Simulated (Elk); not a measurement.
**A metal with nuclear charge 11.97 (Na–Mg)**

The nuclei carry fractional charges, and the cell as many electrons: an alchemical model of alloying.

Elk 11.2.3 (with local patches), all-electron APW+lo, LDA, scalar-relativistic bands, R·Kmax = 7.5, lmax = 8, energies extrapolated to zero smearing, Fermi–Dirac smearing of 0.054 eV, spheres of 2.60 bohr, meshes bcc 15×15×15, fcc 14×14×14, hcp 14×14×7; all structures at 24.52 Å³/atom, hcp at c/a = 1.62. For eight real non-magnetic metals such differences agreed with a second LAPW code within 2 meV/atom on the same meshes, but the meshes themselves leave up to 10 meV/atom. N(EF) comes from the interpolated density of states. The volume was set, not relaxed.

```json
{"structure": "bcc", "E − E(bcc, no spin) (meV/atom)": "0.0", "N(EF), interpolated DOS (states/eV/atom)": "?"}
{"structure": "fcc", "E − E(bcc, no spin) (meV/atom)": "-23.1", "N(EF), interpolated DOS (states/eV/atom)": "?"}
{"structure": "hcp", "E − E(bcc, no spin) (meV/atom)": "-32.5", "N(EF), interpolated DOS (states/eV/atom)": "0.35"}
```

(1) Give the missing entry: row "bcc", column "N(EF), interpolated DOS (states/eV/atom)".

(2) Fill in "N(EF), interpolated DOS (states/eV/atom)" for the row "fcc".

## Answers

(1) 0.41.

(2) 0.49.

Time and hardware: 3 timed runs behind this took 11 to 30 s of wall time each, on one thread of Arm Neoverse N1. Launch command: `OMP_NUM_THREADS=1 elk`. The hosts were shared, so the times are rough.
